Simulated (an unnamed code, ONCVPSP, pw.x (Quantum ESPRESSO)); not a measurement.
Be: does the ONCV potential hold in the solid?

* Element: Be
* Generator: ONCVPSP 4.0.1.1 (patched build)
* Type: optimised norm-conserving Vanderbilt (ONCV)
* Functional: PBE
* Relativity: scalar-relativistic
* Frozen core: [He]
* Valence charge: 2
* Reference configuration: 2s2
* Partial waves: 2s: rc 1.90 bohr, ncon 5, nbas 8, qcut 3 1/bohr, 3 projectors, debl 2.8 Ha; p scattering state at 0.23 Ha: rc 1.95 bohr, ncon 4, nbas 8, qcut 3.4 1/bohr, 3 projectors, debl 3.8 Ha; d scattering state at 0.44 Ha: rc 1.80 bohr, ncon 4, nbas 8, qcut 5.4 1/bohr, 2 projectors, debl 3.9 Ha
* Local potential: polynomial inside 1.55 bohr (lpopt 1, dvloc0 3 Ha)
* Core correction: Teter function, fcfact 2.75, rcfact 1

In the p channel the program set the typed energies aside and used 0.050, 3.850, 7.650 Ha.

Atomic tests: cutoffs needed: 6.8 Ha and 34 Ha (the cutoffs (Ha) at which the residual kinetic energy of the hardest occupied pseudo-wave falls to 1 and 0.1 mHa per electron) The cutoffs count occupied waves only; projector 3 of the s channel, the hardest unoccupied one, needs 67 Ha at the loose tolerance.; ghost test: no bound ghost flagged; no localised positive-energy state flagged; configuration tests: 1 of 4 tests not solved or not reliable.

Crystal test: fcc Be in pw.x 7.5, no spin, 18³ k-points, Fermi–Dirac smearing 0.01 Ry, cutoffs 80/320 Ry. The reference is all-electron LAPW (unnamed code) with the same functional, mesh and smearing; V0 and B0 come from Birch–Murnaghan fits to the pressures at five volumes. Errors are pseudo minus all-electron; Δ is the rms difference of the E(V) curves that follow from these fits, minima aligned, over ±6 % about the mean V0. Mesh and smearing are coarse, so the numbers serve the comparison and aren't converged zero-temperature values; the lattice is a test structure that the element need not adopt.

All-electron: a0 = 3.160 Å (V0 = 7.89 Å³/atom), B0 = 119.0 GPa.

Question: How far does the potential miss the all-electron equation of state?

Answer: mean pressure error (GPa): -5.95. The pressure does not cross zero within the volumes sampled, so no fit is given. This is a poor potential for the solid. Atomic configuration tests: 1 of 4 tests not solved or not reliable.

| V (Å³/atom) | P all-electron (GPa) | P pseudo (GPa) |
| --- | --- | --- |
| 7.518 | 6.22 | -0.68 |
| 7.716 | 2.75 | -3.64 |
| 7.914 | -0.36 | -6.28 |
| 8.112 | -3.15 | -8.63 |
| 8.310 | -5.65 | -10.72 |

Question: At the middle volume, how do free energy and pressure move when the wave cutoff is lowered (ecutrho kept at four times it)?

Answer:

| cutoff (Ry) | shift of F (meV/atom) | shift of P (GPa) |
| --- | --- | --- |
| 36 | +30.4 | +1.39 |
| 48 | +24.4 | +0.70 |
| 64 | +7.0 | +0.79 |

The run at the middle volume (195 k-points, 5 iterations) took about 7.4 s on one core of a shared host (Neoverse-V2, 32 threads, 247 GiB, load 20).
